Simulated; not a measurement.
Input

```yaml
crystal:
  lattice:
    - [1.7896494585, 0.0, 0.0]
    - [0.0, 1.7896494585, 0.0]
    - [0.0, 0.0, 1.7896494585]
  atoms:
    - { symbol: C, position: [0.0, 0.0, 0.0] }
hamiltonian:
  xc: lda
  pseudopotentials:
    kind: paw
    paw:
      C: "pseudopotentials/C.paw"
basis:
  ecutwfc: 420
  fft_grid_basis: typed
kpoints:
  mp_grid: { grid: [20, 20, 20], shift: [0, 0, 0] }
magnetization:
  spin_polarized: false
scf:
  occupations: { method: fermi_dirac, width: 0.1 }
  lower_state_search: "off"
output:
  stress: true
  write_density: true
  write_potential: true
  elf: true
  volumetric_format: npy
```

Terminal output

```
Warning: the record states the generating functional pbe (its physics header spells it `PBE`), which answers neither for hamiltonian.xc's functional nor for the lda family's — results may be inconsistent (PPs are generated against a specific XC)
Engine: dft, x86_64-unknown-linux-gnu
Pseudopotentials: kind: paw
Pseudopotential: C, paw, valence charge 4, recommended cutoff 420 eV (normal) 
Functional definition: SPW92
  exchange = slater_x
  correlation = pw_c
Crystal: 1 atoms, lattice volume = 5.732 Å³
Basis set: ecut = 420 eV, 93 PW (Γ)
Bands: 6, of which v1, the nominal top of the filled ones, is band 2 counted from 1 (1 counted from 0)
Symmetry: 48 space group operations
Space group: Pm-3m (ITA 221), of the structure as read, at distance tolerance 1.8e-5 Å
k-points: 286 of 8000
Non-local potential: C, projectors of the file, l = 0: 2, l = 1: 2, l = 2: 1
PAW form: soft (Blöchl's): semilocal exchange-correlation on the pseudo side does not see the compensation charge
PAW frozen core: C, regenerated for the run's functional, and the local potential with it (the file was generated under x = pbe(κ = 0.804, μ = 0.2195149727645171), c = pbe(β = 0.06672455060314922))
PAW one-centre angular grid: C, 110 points (default); XC on 64 Gauss nodes
Initial density: superposition of atomic densities (neutral atoms: chi_scale 0, normalization atom), corrected by the library's trained network
Initial wavefunctions: pseudopotential atomic-orbital guess
Functional: x = slater, c = lda
SCF iter   1: F=—  HF=-240.331760 eV  |F-HF|=—  |Δ(HF+E_count)|=         —  Δρ=1.12e-2  dr2=2.43e-3  ethr=1.77e-3  ⟨swp⟩=5.0  Hψ=13410  notcnv=0
SCF iter   2: F=—  HF=-240.331098 eV  |F-HF|=—  |Δ(HF+E_count)|=   6.62e-4  Δρ=4.96e-3  dr2=4.37e-4  ethr=6.07e-5  ⟨swp⟩=1.0  Hψ=4004  notcnv=0
SCF iter   3: F=—  HF=-240.331026 eV  |F-HF|=—  |Δ(HF+E_count)|=   7.14e-5  Δρ=4.02e-4  dr2=2.76e-6  ethr=1.09e-5  ⟨swp⟩=1.4  Hψ=1868  notcnv=0
SCF iter   4: F=—  HF=-240.331026 eV  |F-HF|=—  |Δ(HF+E_count)|=   1.07e-7  Δρ=1.27e-5  dr2=1.98e-9  ethr=6.89e-8  ⟨swp⟩=1.3  Hψ=1792  notcnv=0
iter 5 did not close the SCF: its close was put off for the readings that it lacked (scf_convergence_deferred on its scf_iter line)
SCF iter   5: F=-240.331026 eV  HF=-240.331026 eV  |F-HF|=1.58e-11  |Δ(HF+E_count)|=   1.22e-9  Δρ=1.85e-6  dr2=4.82e-11  ethr=4.95e-11  ⟨swp⟩=2.1  Hψ=2137  notcnv=0
SCF iter   6: F=-240.331026 eV  HF=-240.331026 eV  |F-HF|=3.69e-13  |Δ(HF+E_count)|=  1.15e-11  Δρ=1.18e-7  dr2=4.72e-13  ethr=1.20e-12  ⟨swp⟩=2.9  Hψ=5961  notcnv=0
SCF 1 converged in 6 iterations: F = -240.331026 eV  dr2 = 4.72e-13
SCF converged after 6 iterations
Free energy (F): -240.331026 eV
Harris-Foulkes:  -240.331026 eV  (|F-HF|=3.69e-13)
Internal energy: -240.319055 eV  (E = F + TS)
E sigma→0 (E₀):  -240.325041 eV
Entropy (-TS):   -0.011971 eV (-11.971 meV/atom)
Fermi energy:    13.680003 eV
--- Per-component energies (eV) ---
  E_band       = 21.247944
  E_kinetic    = 86.410758
  E_local      = -39.873956  (includes V_loc(G=0)·N_el)
  E_nonlocal   = 27.712031
  E_hartree    = 6.039013
  E_xc         = -47.338808
  E_vxc        = -58.847233  (∫ρ·V_xc dr)
  E_paw        = -90.698171  (= ΣΔE_a)
  E_vpaw       = -6.231685  (= ΣTr[D̂ρ^β])
  E_aug_tail   = 0.000006  (compensation charges beyond the density's cutoff)
  E_ewald      = -182.632761
  E_core_change = 0.062833  (= ΣΔE_core)
  E_smearing   = -0.011971  (= −TS)
  E_closure    = 0.000000  (closes the sum)
  Σ components = -240.331026   (vs F -240.331026, Δ=0.00e0)
--- Stress (GPa, compression-positive) ---
      -21.120711       0.000000       0.000000
        0.000000     -21.120711       0.000000
        0.000000       0.000000     -21.120711
  P = ⅓ Tr σ = -21.1207 GPa (-211.207 kbar)
--- Band table (eV; the first three rows and the last of 286) ---
  k-point 0: bands = ["-7.8007", "22.7464", "22.7464", "22.7464", "39.1135", "39.1135"]
  k-point 1: bands = ["-7.7048", "22.0474", "22.8044", "22.8044", "39.2203", "39.8598"]
  k-point 2: bands = ["-7.4171", "20.2862", "22.9908", "22.9908", "39.5423", "41.7140"]
  k-point 285: bands = ["12.7787", "12.7787", "12.7787", "21.9693", "31.1433", "31.1433"]
```

Timing: the run behind this took 0.87 s of wall time on 2 threads of Intel Xeon 6975P-C (Granite Rapids). The host was shared with other jobs. The program was a development build.
